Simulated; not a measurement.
# MoC: response to strain

Aim: deform MoC (x and y strained by +2 %, z held) and compute stress, forces and field gradients with LAPW, PAW and all-electron datasets made for the crystal.

Program: an electronic-structure code. Level of theory: DFT PBE, scalar-relativistic. These are calculated values, not measurements.

1 further run of the same task is left out (set aside as unsound or not needed).

## Step 1: The starting structure

Symmetry: Fm-3m, No. 225, cubic system. Conventional cell: a = 4.368 Å, b = 4.368 Å, c = 4.368 Å, α = 90.00°, β = 90.00°, γ = 90.00°. Mo (site symmetry m-3m) is surrounded by 6 C at 2.18 Å. Around C (site symmetry m-3m) lie 6 Mo at 2.18 Å.

Structure file:

```
Mo C
1.0
     0.00000    2.18393    2.18393
     2.18393    0.00000    2.18393
     2.18393    2.18393    0.00000
Mo C
1 1
Direct
  0.00000 0.00000 0.00000
  0.50000 0.50000 0.50000
```

Atoms are numbered in the order of the input: Mo1, C2.

## Step 2: The deformed structure

Space group Fm-3m before, I4/mmm after.

## Step 3: All-electron LAPW

input.yaml

```yaml
crystal:
  lattice:
    - [0.0, 2.2276113656, 2.1839327113]
    - [2.2276113656, 0.0, 2.1839327113]
    - [2.2276113656, 2.2276113656, 0.0]
  atoms:
    - { symbol: Mo, position: [0.0, 0.0, 0.0] }
    - { symbol: C, position: [0.5, 0.5, 0.5] }
kpoints:
  mp_grid: { grid: [16, 16, 16] }
scf:
  occupations: { method: fermi_dirac, width: 0.08 }
hamiltonian:
  xc: pbe
  pseudopotentials: { kind: all_electron, lapw: { basis_error: 0.00025 } }
output:
  forces: true
  stress: true
  eigenvalues: true
```

The log of the run (excerpt; [...] marks lines left out):

```text
LAPW: plane waves up to 9.686 Å⁻¹, error target 2.5e-4 eV per atom; small_component_spin mean_spin; C in spheres of 0.956 Å, 6 of its electrons in bands, Dirac shells []; Mo in spheres of 1.228 Å, 32 of its electrons in bands, Dirac shells []
[...]
Pseudopotentials: kind: all_electron
Pseudopotential: Mo, LAPW, valence charge 32, Koelling and Harmon's equation, gaussian nucleus
Pseudopotential: C, LAPW, valence charge 6, Koelling and Harmon's equation, gaussian nucleus
Functional definition: PBE
[...]
Crystal: 2 atoms, lattice volume = 21.674 Å³
Basis set: ecut = 357.4554532103777 eV, 331 PW (Γ), exchange–correlation at level 2
Bands: 23, of which v1, the nominal top of the filled ones, is band 19 counted from 1 (18 counted from 0)
Symmetry: 16 space group operations
Space group: I4/mmm (ITA 139), of the structure as read, at distance tolerance 2.8e-5 Å
k-points: 349 of 4096
[...]
SCF iter   1: F=—  HF=-111217.979950 eV  |F-HF|=—  |Δ(HF+E_count)|=         —  Δρ=1.87e-1  dr2=9.69e0  ethr=2.55e-2  ⟨swp⟩=2.0  Hψ=93255  notcnv=0
[...]
the basis was enlarged: its passes take 236.5 KiB over the memory plan, 1 of 1 planned eigensolver slots
[...]
SCF iter  11: F=-111214.350203 eV  HF=-111214.350203 eV  |F-HF|=3.67e-9  |Δ(HF+E_count)|=   3.91e-8  Δρ=3.36e-6  dr2=3.29e-9  ethr=3.31e-10  ⟨swp⟩=2.0  Hψ=26440  notcnv=0
[...]
SCF converged after 11 iterations
Free energy (F): -111214.350203 eV
[...]
E sigma→0 (E₀):  -111214.336372 eV
Entropy (-TS):   -0.027663 eV (-13.832 meV/atom)
Fermi energy:    21.148212 eV
[...]
--- Forces (eV/Å), atoms counted from 1 ---
  atom   1  Mo    -0.00000000     0.00000000     0.00000000
  atom   2  C      0.00000000     0.00000000    -0.00000000
[...]
--- Stress (GPa, compression-positive) ---
      -14.540549       0.000000       0.000000
        0.000000     -14.540549       0.000000
        0.000000       0.000000      -6.628977
  P = ⅓ Tr σ = -11.9034 GPa (-119.034 kbar)
--- Band table (eV; the first three rows and the last of 349) ---
[...]
```

Run time: 53 s. Hardware: 1 thread, shared host.

Result: pressure -11.90 GPa; no gap.

## Step 4: PAW with frozen cores

input.yaml, as its differences from that of step 3:

```diff
@@ -14,3 +14,3 @@
   xc: pbe
-  pseudopotentials: { kind: all_electron, lapw: { basis_error: 0.00025 } }
+  pseudopotentials: { kind: paw }
 output:
@@ -19 +19,2 @@
   eigenvalues: true
+  efg: { contact_densities: true }
```

The log of the run (excerpt; [...] marks lines left out):

```text
Mo: output.efg is read without spin–orbit coupling, which moves field gradients at and beside such atoms by some per cent and up to a factor of two; PAW files take it under magnetization.noncollinear and magnetization.spin_orbit
[...]
Pseudopotentials: kind: paw
Pseudopotential: Mo, paw, valence charge 14, recommended cutoff 420 eV (normal)
Pseudopotential: C, paw, valence charge 4, recommended cutoff 420 eV (normal)
[... 1 set-up line as earlier in the session ...]
[...]
Crystal: 2 atoms, lattice volume = 21.674 Å³
Basis set: ecut = 420 eV, 411 PW (Γ), exchange–correlation on 48×48×48 points (8 copies of the dense FFT grid, shifted against one another)
Bands: 13, of which v1, the nominal top of the filled ones, is band 9 counted from 1 (8 counted from 0)
[... 2 set-up lines as earlier in the session ...]
k-points: 349 of 4096
[...]
  atom   1  Mo    -0.00000000     0.00000000     0.00000000
  atom   2  C      0.00000000     0.00000000     0.00000000
[...]
--- Stress (GPa, compression-positive) ---
      -14.484458       0.000000       0.000000
        0.000000     -14.484458       0.000000
        0.000000       0.000000      -6.567216
  P = ⅓ Tr σ = -11.8454 GPa (-118.454 kbar)
--- PAW observables at the nuclei: V_zz in 10²¹ V/m², potentials from the cell's mean, atoms counted from 1 ---
  atom   1  Mo V_zz =    -3.071559   η = 0.0000   by run symmetry: allowed
            electrostatic potential = -6359.492376 V   contact ρ = 595250.241119 e/Å³
  atom   2  C  V_zz =    -0.363380   η = 0.0000   by run symmetry: allowed
            electrostatic potential = -426.246823 V   contact ρ = 869.220898 e/Å³
--- Band table (eV; the first three rows and the last of 349) ---
  k-point 0: bands = ["-42.7360", "-16.5632", "-16.5501", "-16.5501", "5.3072", "16.9593", "16.9593", "17.1688", "18.3195", "18.4758", "18.8735", "18.8735", "18.9503", "26.9623", "29.7936", "40.3228", "40.6978"]
[...]
```

Wall time 4.4 s (1 thread, shared host).

This run gives: pressure -11.85 GPa; no gap; Vzz Mo1 -3.07 (η = 0.00), C2 -0.36 (η = 0.00) (10²¹ V/m²).

## Step 5: All-electron PAW on datasets made for the crystal

input.yaml, as its differences from that of step 4:

```diff
@@ -14,3 +14,3 @@
   xc: pbe
-  pseudopotentials: { kind: paw }
+  pseudopotentials: { kind: all_electron, datasets: crystal }
 output:
```

The log of the run (excerpt; [...] marks lines left out):

```text
[...]
band count auto-derived: 15 (N_el = 18.0; filled up to band 9; 13 by the electrons, moments and atoms)
Mo: output.efg is read without spin–orbit coupling, which moves field gradients at and beside such atoms by some per cent and up to a factor of two; PAW files take it under magnetization.noncollinear and magnetization.spin_orbit
[...]
[... 1 set-up line as earlier in the session ...]
Pseudopotential: Mo, paw, valence charge 14, recommended cutoff 340 eV (normal), Koelling and Harmon's equation, gaussian nucleus
Pseudopotential: C, paw, valence charge 4, recommended cutoff 340 eV (normal), Koelling and Harmon's equation, gaussian nucleus
[... 1 set-up line as earlier in the session ...]
[...]
Crystal: 2 atoms, lattice volume = 21.674 Å³
Basis set: ecut = 340 eV, 323 PW (Γ), exchange–correlation on 40×40×40 points (8 copies of the dense FFT grid, shifted against one another)
[...]
--- Forces (eV/Å), atoms counted from 1 ---
  atom   1  Mo    -0.00000000     0.00000000    -0.00000000
  atom   2  C      0.00000000     0.00000000    -0.00000000
[...]
--- Stress (GPa, compression-positive) ---
      -14.540384       0.000000       0.000000
        0.000000     -14.540384       0.000000
        0.000000       0.000000      -6.628904
  P = ⅓ Tr σ = -11.9032 GPa (-119.032 kbar)
--- PAW observables at the nuclei: V_zz in 10²¹ V/m², potentials from the cell's mean, atoms counted from 1 ---
  atom   1  Mo V_zz =    -3.090567   η = 0.0000   by run symmetry: allowed
            electrostatic potential = -6359.610554 V   contact ρ = 595304.367234 e/Å³
  atom   2  C  V_zz =    -0.367656   η = 0.0000   by run symmetry: allowed
            electrostatic potential = -426.287150 V   contact ρ = 869.370864 e/Å³
--- Band table (eV; the first three rows and the last of 349) ---
  k-point 0: bands = ["-40.9672", "-14.7922", "-14.7799", "-14.7799", "7.0792", "18.7280", "18.7280", "18.9375", "20.0867", "20.2432", "20.6380", "20.6380", "20.7149", "28.7524"]
[...]
```

Wall time 19 s (1 thread, shared host).

Result: pressure -11.90 GPa; no gap; Vzz Mo1 -3.09 (η = 0.00), C2 -0.37 (η = 0.00) (10²¹ V/m²).

## Step 6: Side by side

Stress (GPa, compression positive):

| method | xx | yy | zz | yz | xz | xy |
| --- | --- | --- | --- | --- | --- | --- |
| LAPW | -14.54 | -14.54 | -6.63 | 0.00 | 0.00 | 0.00 |
| PAW | -14.48 | -14.48 | -6.57 | 0.00 | 0.00 | 0.00 |
| crystal datasets | -14.54 | -14.54 | -6.63 | 0.00 | 0.00 | 0.00 |

```
          method  pressure (GPa)  Vzz Mo1 (10²¹ V/m²)  Vzz C2 (10²¹ V/m²)  SCF cycles, all passes   time
            LAPW          -11.90                    –                   –                      11   53 s
             PAW          -11.85                -3.07               -0.36                       6  4.4 s
crystal datasets          -11.90                -3.09               -0.37                       9   19 s
```

## Step 7: Results

| quantity | value |
| --- | --- |
| pressure | LAPW -11.90, PAW -11.85, crystal datasets -11.90 GPa |
| largest shear or deviatoric stress (LAPW) | 5.27 GPa |

In words: The largest part of the stress beyond the pressure is 5.27 GPa in size, in the zz component; the atoms are carried along and not relaxed. No run of the undeformed cell stands beside it, so the pressure holds what the given cell had before the change. PAW: stress within 0.06 GPa of LAPW. Crystal datasets: stress within 0.01 GPa of LAPW.
